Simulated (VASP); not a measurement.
# InAs (F-43m) in VASP: notebook

One crystal, InAs, is run at these levels: PBEsol; tasks: relaxation of cell and atoms.

Program: VASP 6.6.1. These are calculated values, not measurements. Logs are shortened: lines on timing, memory, paths and dates and some standing lists are left out, and cuts for length are marked.

## 1. Starting point

The structure is cubic, space group F-43m (No. 216). Conventional cell: a = 6.036 Å, b = 6.036 Å, c = 6.036 Å, α = 90.00°, β = 90.00°, γ = 90.00°. In (site symmetry -43m) has 4 As at 2.61 Å as nearest neighbours. Around As (site symmetry -43m) lie 4 In at 2.61 Å.

The cell was built by a generator and needn't be a form met in nature.

## 2. Relaxation of cell and atoms, PBEsol

Input file INCAR:

```
SYSTEM = InAs
PREC = Accurate ; ENCUT = 600
EDIFF = 1E-6 ; ISMEAR = 0
SIGMA = 0.03 ; LREAL = .False.
LASPH = .True. ; NELM = 80
ALGO = Normal ; ISIF = 3
LWAVE = .False. ; LCHARG = .False.
GGA = PS ; IBRION = 2
NSW = 90 ; EDIFFG = -0.01
```

Input file KPOINTS:

```
regular mesh
0
Gamma
  10 10 10
  0 0 0
```

Input file POSCAR:

```
InAs
1.0
    0.0000000000      3.0180000000      3.0180000000
    3.0180000000      0.0000000000      3.0180000000
    3.0180000000      3.0180000000      0.0000000000
In As
1 1
Direct
    0.0000000000      0.0000000000      0.0000000000
    0.2500000000      0.2500000000      0.2500000000
```

Potentials or basis: VASP PAW PBE potentials, release 64 (In_d, As).

Started as:

```
$ cat potpaw_PBE.64/In_d/POTCAR potpaw_PBE.64/As/POTCAR > POTCAR
$ mpirun -np 1 vasp_std > vasp.out
```

OUTCAR:

```text
SYSTEM = InAs
   PREC = Accurate
   ENCUT = 600
   EDIFF = 1E-6
   ISMEAR = 0
   LREAL = .False.
   LASPH = .True.
   NELM = 80
   ISIF = 3
   GGA = PS
   IBRION = 2
   NSW = 90
   EDIFFG = -0.01

 ion  position               nearest neighbor table
   1  0.000  0.000  0.000-   2 2.61   2 2.61   2 2.61   2 2.61
   2  0.250  0.250  0.250-   1 2.61   1 2.61   1 2.61   1 2.61

  LATTYP: Found a face centered cubic cell.
 ALAT       =     6.0360000000

  Lattice vectors:

 A1 = (   0.0000000000,   3.0180000000,   3.0180000000)
 A2 = (   3.0180000000,   0.0000000000,   3.0180000000)
 A3 = (   3.0180000000,   3.0180000000,   0.0000000000)

Analysis of symmetry for initial positions (statically):
=====================================================================
 Subroutine PRICEL returns:
 Original cell was already a primitive cell.

 Routine SETGRP: Setting up the symmetry group for a
 face centered cubic supercell.

 Subroutine GETGRP returns: Found 24 space group operations
 (whereof 24 operations were pure point group operations)
 out of a pool of 48 trial point group operations.

The static configuration has the point symmetry T_d .

Analysis of symmetry for dynamics (positions and initial velocities):
=====================================================================
 Subroutine PRICEL returns:
 Original cell was already a primitive cell.

 Routine SETGRP: Setting up the symmetry group for a
 face centered cubic supercell.

 Subroutine GETGRP returns: Found 24 space group operations
 (whereof 24 operations were pure point group operations)
 out of a pool of 48 trial point group operations.

The dynamic configuration has the point symmetry T_d .

 Subroutine INISYM returns: Found 24 space group operations
 (whereof 24 operations are pure point group operations),
 and found     1 'primitive' translations

----------------------------------------------------------------------------------------

                                     Primitive cell

  volume of cell :      54.9778

  direct lattice vectors                    reciprocal lattice vectors
     0.000000000  3.018000000  3.018000000    -0.165672631  0.165672631  0.165672631
     3.018000000  0.000000000  3.018000000     0.165672631 -0.165672631  0.165672631
     3.018000000  3.018000000  0.000000000     0.165672631  0.165672631 -0.165672631

  length of vectors
     4.268096531  4.268096531  4.268096531     0.286953414  0.286953414  0.286953414

  position of ions in fractional coordinates (direct lattice)
     0.000000000  0.000000000  0.000000000
     0.250000000  0.250000000  0.250000000

  ion indices of the primitive-cell ions
   primitive index   ion index
                 1           1
                 2           2

----------------------------------------------------------------------------------------

 KPOINTS: regular mesh

Automatic generation of k-mesh.
 Grid dimensions read from file:
 generate k-points for:   10   10   10

 Generating k-lattice:

  Cartesian coordinates                     Fractional coordinates (reciprocal lattice)
    -0.016567263  0.016567263  0.016567263     0.100000000  0.000000000  0.000000000
     0.016567263 -0.016567263  0.016567263     0.000000000  0.100000000  0.000000000
     0.016567263  0.016567263 -0.016567263     0.000000000  0.000000000  0.100000000

  Length of vectors
     0.028695341  0.028695341  0.028695341

  Shift w.r.t. Gamma in fractional coordinates (k-lattice)
     0.000000000  0.000000000  0.000000000

 Subroutine IBZKPT returns following result:
 ===========================================

 Found     47 irreducible k-points:

 Following reciprocal coordinates:
            Coordinates               Weight
  0.000000  0.000000  0.000000      1.000000
  0.100000  0.000000  0.000000      8.000000
  0.200000  0.000000  0.000000      8.000000
  0.300000  0.000000  0.000000      8.000000
  0.400000  0.000000  0.000000      8.000000
  0.500000  0.000000  0.000000      4.000000
[... 16 lines left out ...]
  0.300000  0.300000  0.000000      6.000000
  0.400000  0.300000  0.000000     24.000000
 [... further k-points ...]
   k-points           NKPTS =     47   k-points in BZ     NKDIM =     47   number of bands    NBANDS=     13
   number of dos      NEDOS =    301   number of ions     NIONS =      2
   total plane-waves  NPLWV =  46656
   dimension x,y,z NGX =    36 NGY =   36 NGZ =   36
   dimension x,y,z NGXF=    72 NGYF=   72 NGZF=   72
   ions per type =               1   1
   NGX,Y,Z   is equivalent  to a cutoff of  14.02, 14.02, 14.02 a.u.
   NGXF,Y,Z  is equivalent  to a cutoff of  28.04, 28.04, 28.04 a.u.
 SYSTEM =  InAs
   PREC   = accura    normal or accurate (medium, high low for compatibility)
   ISTART =      0    job   : 0-new  1-cont  2-samecut
   ICHARG =      2    charge: 1-file 2-atom 10-const
   ISPIN  =      1    spin polarized calculation?
   LNONCOLLINEAR =      F non collinear calculations
   LSORBIT =      F    spin-orbit coupling
   LASPH  =      T    aspherical Exc in radial PAW
   ENCUT  =  600.0 eV  44.10 Ry    6.64 a.u.   8.52  8.52  8.52*2*pi/ulx,y,z
   NELM   =     80;   NELMIN=  2; NELMDL= -5     # of ELM steps
   EDIFF  = 0.1E-05   stopping-criterion for ELM
   LREAL  =      F    real-space projection
   EDIFFG = -.1E-01   stopping-criterion for IOM
   NSW    =     90    number of steps for IOM
   IBRION =      2    ionic relax: 0-MD 1-quasi-New 2-CG
   NFREE  =      1    steps in history (QN), initial steepest desc. (CG)
   ISIF   =      3    stress and relaxation
   ISYM   =      2    0-nonsym 1-usesym 2-fastsym
   POTIM  = 0.5000    time-step for ionic-motion
   TEBEG  =    0.0;   TEEND  =   0.0 temperature during run
   PSTRESS=    0.0 pullay stress
   NELECT =      18.0000    total number of electrons
   NUPDOWN=      -1.0000    fix difference up-down
   EMIN   =  10.00;   EMAX   =-10.00  energy-range for DOS
   EFERMI =   0.00;   METHOD = LEGACY
   ISMEAR =     0;   SIGMA  =   0.03  broadening in eV -4-tet -1-fermi 0-gaus
   EFERMI_NEDOS =   21; number of points for ismear=-14 and -15
   IALGO  =     38    algorithm
   IMIX   =      4    mixing-type and parameters
     AMIX     =   0.40;   BMIX     =  1.00
     AMIX_MAG =   1.60;   BMIX_MAG =  1.00
  volume/ion in A,a.u.               =      27.49       185.50
  Fermi-wavevector in a.u.,A,eV,Ry     =   1.128331  2.132236 17.321990  1.273130
  Thomas-Fermi vector in A             =   2.265020
   LORBIT       =      0    0 simple, 1 ext, 2 COOP (PROOUT), +10 PAW based schemes
   GGA     = PS    functional components
   LHFCALC =     F    Hartree Fock is set to
   AEXX    =    0.0000 exact exchange contribution
   IVDW    =     0    specifies the selected vdW correction
   LEPSILON=     F    determine dielectric tensor
   LRPA    =     F    only Hartree local field effects (RPA)
 conjugate gradient relaxation of ions
 non-spin polarized calculation
 Gauss-broadening in eV      SIGMA  =   0.03
  energy-cutoff  :      600.00
  volume of cell :       54.98
 maximum number of plane-waves:      1854
 NGX is ok and might be reduce to    36
   NGX = 17   NGY = 17   NGZ = 17

--------------------------------------- Ionic step        1  -------------------------------------------

 number of electron      18.0000003 magnetization

 Free energy of the ion-electron system (eV)
  ---------------------------------------------------
  ext. energy  EPLUGINS =         0.00000000
  ---------------------------------------------------
  free energy    TOTEN  =        -8.48258744 eV

  energy without entropy =       -8.48254116  energy(sigma->0) =       -8.48256430

 E-fermi :   4.4372     XC(G=0):  -9.3082

 val. band max:        4.4280757955   @ k =   0.0000   0.0000   0.0000
 cond. band min:       5.3138913391   @ k =   0.5000   0.0000   0.0000
 fundamental gap:      0.8858155435
 Fermi energy:         4.4372128700

 k-point     1 :       0.0000    0.0000    0.0000
  band No.  band energies     occupation
      1      -9.9157      2.00000
      2      -9.9157      2.00000
      3      -9.9157      2.00000
      4      -9.7854      2.00000
      5      -9.7854      2.00000
      6      -7.4982      2.00000
      7       4.1730      2.00000
      8       4.4281      1.33333
      9       4.4281      1.33333
     10       4.4281      1.33333
     11       8.2865      0.00000
     12       8.2865      0.00000
     13       8.2865      0.00000

 k-point     2 :       0.1000    0.0000    0.0000
  band No.  band energies     occupation
      1      -9.9299      2.00000
      2      -9.9117      2.00000
      3      -9.9117      2.00000
      4      -9.7855      2.00000
      5      -9.7855      2.00000
      6      -7.3919      2.00000
      7       2.8805      2.00000
      8       4.2966      2.00000
      9       4.2966      2.00000
     10       5.3430      0.00000
     11       8.3433      0.00000
[... 412 lines left out ...]
 POSITION                                       TOTAL-FORCE (eV/Angst)
 -----------------------------------------------------------------------------------
      6.11677      6.11677      6.11677        -0.000000     -0.000000     -0.000000
      1.52919      1.52919      1.52919         0.000000      0.000000      0.000000
 -----------------------------------------------------------------------------------
    total drift:                               -0.000000     -0.000000     -0.000000

  FREE ENERGIE OF THE ION-ELECTRON SYSTEM (eV)
  ---------------------------------------------------
  free  energy   TOTEN  =        -8.4884693403 eV

  energy  without entropy=       -8.4884230616  energy(sigma->0) =       -8.48844620

--------------------------------------- Ionic step        3  -------------------------------------------

 number of electron      18.0000003 magnetization

 Free energy of the ion-electron system (eV)
  ---------------------------------------------------
  ext. energy  EPLUGINS =         0.00000000
  ---------------------------------------------------
  free energy    TOTEN  =        -8.49004261 eV

  energy without entropy =       -8.48999633  energy(sigma->0) =       -8.49001947

 E-fermi :   4.1651     XC(G=0):  -9.1897

 val. band max:        4.1559976046   @ k =   0.0000   0.0000   0.0000
 cond. band min:       4.9842054483   @ k =   0.5000   0.0000   0.0000
 fundamental gap:      0.8282078437
 Fermi energy:         4.1651346773

 k-point     1 :       0.0000    0.0000    0.0000
  band No.  band energies     occupation
      1     -10.1329      2.00000
      2     -10.1329      2.00000
      3     -10.1329      2.00000
      4     -10.0138      2.00000
      5     -10.0138      2.00000
      6      -7.5955      2.00000
      7       3.7638      2.00000
      8       4.1560      1.33333
      9       4.1560      1.33333
     10       4.1560      1.33333
     11       8.0026      0.00000
     12       8.0026      0.00000
     13       8.0026      0.00000

 k-point     2 :       0.1000    0.0000    0.0000
  band No.  band energies     occupation
      1     -10.1454      2.00000
      2     -10.1293      2.00000
      3     -10.1293      2.00000
      4     -10.0139      2.00000
      5     -10.0139      2.00000
      6      -7.4945      2.00000
      7       2.5749      2.00000
      8       4.0306      2.00000
      9       4.0306      2.00000
     10       4.9895      0.00000
     11       8.0461      0.00000
[... 376 lines left out ...]
 POSITION                                       TOTAL-FORCE (eV/Angst)
 -----------------------------------------------------------------------------------
      0.00000      0.00000      0.00000         0.000000      0.000000      0.000000
      1.52273      1.52273      1.52273        -0.000000     -0.000000     -0.000000
 -----------------------------------------------------------------------------------
    total drift:                               -0.000000     -0.000000     -0.000000

  FREE ENERGIE OF THE ION-ELECTRON SYSTEM (eV)
  ---------------------------------------------------
  free  energy   TOTEN  =        -8.4900426072 eV

  energy  without entropy=       -8.4899963285  energy(sigma->0) =       -8.49001947

 reached required accuracy - stopping structural energy minimisation
```

It took 38 s on 1 thread of Intel Xeon Platinum 8559C (Emerald Rapids), shared host; peak memory 0.24 GiB.

What came out:

* Free energy: -8.4900 eV
* Relaxed volume: 28.25 Å³/atom
* Relaxed cell: a = 4.307 Å, b = 4.307 Å, c = 4.307 Å, α = 60.00°, β = 60.00°, γ = 60.00°
* Space group after relaxing (to 0.05 Å): F-43m (No. 216)
* Energy gained by relaxing: 3.7 meV/atom
* Ionic steps: 3
* Pressure after relaxing: 0.0 GPa
* Band gap on the k mesh: none (metal or under the smearing width)

The path:
```
step  energy change (eV)  largest force (eV/Å)  pressure (GPa)  volume (Å³)
   1              0.0000                0.0000            1.62        54.98
   2             -0.0059                0.0000           -0.70        57.21
   3             -0.0075                0.0000            0.01        56.49
```

Final structure:
```
In As
1.0
     0.00000    3.04545    3.04545
     3.04545    0.00000    3.04545
     3.04545    3.04545    0.00000
In As
1 1
Direct
  0.00000 0.00000 0.00000
  0.25000 0.25000 0.25000
```

Caveat: the PAW data sets were made with another functional, which shifts forces and pressure a little; this crystal is a semiconductor, whose small gap the functional closes, so the metal is an error of the method.

## 3. Relaxation of cell and atoms, PBEsol

This run uses another cell than the first one, of 28.25 Å³/atom, 1.028 times its volume.

Input file INCAR:

```
SYSTEM = InAs
PREC = Accurate ; ENCUT = 600
EDIFF = 1E-7 ; ISMEAR = 0
SIGMA = 0.03 ; LREAL = .False.
LASPH = .True. ; NELM = 80
ALGO = Normal ; ISIF = 3
LWAVE = .False. ; LCHARG = .False.
GGA = PS ; IBRION = 2
NSW = 90 ; EDIFFG = -0.005
```

KPOINTS is that of step 2.

Input file POSCAR:

```
InAs                                    
1.0
    0.0000000000      3.0454540627      3.0454540627
    3.0454540627      0.0000000000      3.0454540627
    3.0454540627      3.0454540627     -0.0000000000
  In              As            
     1     1
Direct
     0.0000000000000000    0.0000000000000000    0.0000000000000000
     0.2500000000000000    0.2500000000000000    0.2500000000000000
```

Potentials or basis: VASP PAW PBE potentials, release 64 (In_d, As).

Started as:

```
$ cat potpaw_PBE.64/In_d/POTCAR potpaw_PBE.64/As/POTCAR > POTCAR
$ mpirun -np 1 vasp_std > vasp.out
```

Run time: 20 s. Hardware: 1 thread of Intel Xeon Platinum 8559C (Emerald Rapids), shared host; peak memory 0.22 GiB.

The run converged. Its results:

| Quantity | Value |
| --- | --- |
| Free energy | -8.4902 eV |
| Pressure after relaxing | 0.0 GPa |
| Band gap on the k mesh | none (metal or under the smearing width) |

Final structure:
```yaml
crystal:
  lattice:
    - [0.00000, 3.04545, 3.04545]
    - [3.04545, 0.00000, 3.04545]
    - [3.04545, 3.04545, 0.00000]
  atoms:
    - { symbol: In, position: [0.00000, 0.00000, 0.00000] }
    - { symbol: As, position: [0.25000, 0.25000, 0.25000] }
```

Levels at points of the mesh, in eV from the Fermi level:
| k point | band 5 | band 6 | band 7 | band 8 | band 9 | band 10 | band 11 | band 12 | band 13 |
| --- | --- | --- | --- | --- | --- | --- | --- | --- | --- |
| (0.00, 0.00, 0.00) | -14.18 | -11.76 | -0.40 | -0.01 | -0.01 | -0.01 | 3.84 | 3.84 | 3.84 |
| (0.50, 0.00, 0.00) | -14.17 | -10.34 | -5.71 | -0.97 | -0.97 | 0.82 | 4.60 | 4.60 | 6.68 |
| (0.50, 0.50, 0.00) | -14.16 | -9.82 | -5.80 | -2.28 | -2.28 | 1.47 | 1.97 | 8.93 | 9.06 |

Caveat: the relaxation stopped at its first step, so nothing moved; the PAW data sets were made with another functional, which shifts forces and pressure a little; this crystal is a semiconductor, whose small gap the functional closes, so the metal is an error of the method.
